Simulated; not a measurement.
Band table of CsBr

```
Cs Br
1.0
     4.13809    0.00000    0.00000
     0.00000    4.13809    0.00000
     0.00000    0.00000    4.13809
Cs Br
1 1
Direct
  0.00000 0.00000 0.00000
  0.50000 0.50000 0.50000
```

The base volume is that of a database entry, with shape and atoms relaxed on PAW files at held volume, so it needn't be at zero pressure; the structure needn't be the stable phase, at rest or compressed.

Level of theory: DFT with r²SCAN, scalar-relativistic, in the program; a Γ-centred 7×7×7 k mesh, Fermi–Dirac smearing of 0.03 eV, no spin polarisation. LAPW: all electrons, basis error target 1 meV/atom.

This run: volume at 0.9 of the series' base cell.

Spin–orbit coupling is left out, which matters for the heavy atoms.

Path points, in fractions of the reciprocal vectors: Γ (0.000, 0.000, 0.000), X (0.000, 0.500, 0.000), M (0.500, 0.500, 0.000), R (0.500, 0.500, 0.500). The distance column jumps between branches of the path. Levels in eV from the valence-band top; bands 18 to 28, counted from the lowest band of the run. The gap is 5.24 eV, the pressure 2.85 GPa.

```
# k(1/Å) point b18 b19 b20 b21 b22 b23 b24 b25 b26 b27 b28
0.000 Γ -20.20 -12.97 -6.37 -6.37 -6.37 0.00 0.00 0.00 5.24 5.24 5.79
0.127 - -20.20 -12.97 -6.41 -6.36 -6.36 -0.14 -0.02 -0.02 5.29 5.43 5.98
0.253 - -20.18 -12.98 -6.50 -6.33 -6.33 -0.47 -0.08 -0.08 5.44 5.97 6.51
0.380 - -20.16 -13.00 -6.61 -6.29 -6.29 -0.88 -0.15 -0.15 5.68 6.76 7.23
0.506 - -20.14 -13.01 -6.72 -6.25 -6.25 -1.24 -0.23 -0.23 5.98 7.61 8.03
0.633 - -20.12 -13.03 -6.78 -6.22 -6.22 -1.48 -0.29 -0.29 6.28 8.25 8.81
0.759 X -20.11 -13.03 -6.81 -6.21 -6.21 -1.56 -0.32 -0.32 6.42 8.49 8.68
0.886 - -20.11 -13.02 -6.83 -6.29 -6.20 -1.49 -0.34 -0.30 6.50 8.44 8.48
1.012 - -20.09 -12.99 -6.90 -6.49 -6.19 -1.30 -0.42 -0.26 6.61 7.79 8.47
1.139 - -20.08 -12.94 -6.99 -6.74 -6.16 -1.06 -0.50 -0.20 6.50 7.13 8.77
1.265 - -20.06 -12.90 -7.08 -6.97 -6.14 -0.84 -0.57 -0.13 6.22 6.62 8.32
1.392 - -20.04 -12.86 -7.15 -7.12 -6.12 -0.68 -0.61 -0.09 5.99 6.30 8.03
1.518 M -20.04 -12.85 -7.18 -7.18 -6.12 -0.62 -0.62 -0.07 5.90 6.19 7.93
1.697 - -20.05 -12.87 -7.13 -7.07 -6.13 -0.73 -0.59 -0.10 6.05 6.41 8.03
1.876 - -20.08 -12.93 -6.99 -6.80 -6.17 -0.92 -0.51 -0.16 6.35 6.89 8.31
2.055 - -20.12 -12.97 -6.80 -6.53 -6.23 -0.94 -0.38 -0.17 6.36 7.13 7.67
2.234 - -20.16 -12.98 -6.59 -6.39 -6.30 -0.67 -0.21 -0.12 5.87 6.41 6.89
2.413 - -20.19 -12.98 -6.43 -6.36 -6.35 -0.23 -0.06 -0.04 5.41 5.55 6.16
2.592 Γ -20.20 -12.97 -6.37 -6.37 -6.37 0.00 0.00 0.00 5.24 5.24 5.79
2.811 - -20.19 -12.98 -6.42 -6.42 -6.33 -0.30 -0.09 -0.09 5.60 5.60 6.32
3.030 - -20.14 -12.97 -6.54 -6.54 -6.34 -0.65 -0.32 -0.32 6.55 6.55 7.36
3.250 - -20.08 -12.92 -6.69 -6.69 -6.57 -0.67 -0.67 -0.63 7.77 7.77 8.00
3.469 - -20.02 -12.83 -6.82 -6.80 -6.80 -1.05 -1.05 -0.72 7.55 8.58 8.58
3.688 - -19.98 -12.76 -6.90 -6.87 -6.87 -1.37 -1.37 -1.20 8.43 9.17 9.17
3.907 R -19.97 -12.74 -6.89 -6.89 -6.89 -1.49 -1.49 -1.49 9.53 9.53 9.53
4.086 - -19.98 -12.75 -6.93 -6.88 -6.85 -1.42 -1.38 -1.29 8.82 8.96 9.46
4.265 - -20.00 -12.80 -7.00 -6.83 -6.74 -1.23 -1.15 -0.83 7.87 8.07 8.87
4.444 - -20.04 -12.87 -7.01 -6.70 -6.57 -1.02 -0.96 -0.38 7.37 7.60 7.90
4.623 - -20.08 -12.95 -6.95 -6.50 -6.39 -1.15 -0.66 -0.20 7.12 7.59 7.81
4.802 - -20.10 -13.01 -6.85 -6.30 -6.26 -1.42 -0.41 -0.26 6.60 8.32 8.44
4.981 X -20.11 -13.03 -6.81 -6.21 -6.21 -1.56 -0.32 -0.32 6.42 8.49 8.68
6.054 R -19.97 -12.74 -6.89 -6.89 -6.89 -1.49 -1.49 -1.49 9.53 9.53 9.53
6.181 - -19.97 -12.74 -6.91 -6.91 -6.85 -1.43 -1.43 -1.41 9.26 9.26 9.28
6.307 - -19.99 -12.76 -6.97 -6.97 -6.71 -1.27 -1.27 -1.19 8.63 8.70 8.84
6.434 - -20.00 -12.79 -7.04 -7.04 -6.53 -1.06 -1.06 -0.87 7.59 7.81 8.46
6.560 - -20.02 -12.82 -7.11 -7.11 -6.33 -0.84 -0.84 -0.50 6.69 7.01 8.17
6.687 - -20.03 -12.84 -7.16 -7.16 -6.17 -0.68 -0.68 -0.19 6.10 6.41 7.99
6.813 M -20.04 -12.85 -7.18 -7.18 -6.12 -0.62 -0.62 -0.07 5.90 6.19 7.93
```

Cost: the run behind this (2 atoms in its input) needed 5.8 s of wall time on one thread of Intel Xeon Platinum 8581C (Emerald Rapids), with a peak memory of 0.37 GiB. Command: `dft run input.yaml --threads 1 --pin off --max-ram 2048MiB --backend cpu --events-out ev --progress --plain --runs-dir out`. The host was shared, so the time is rough. The program was a development build.
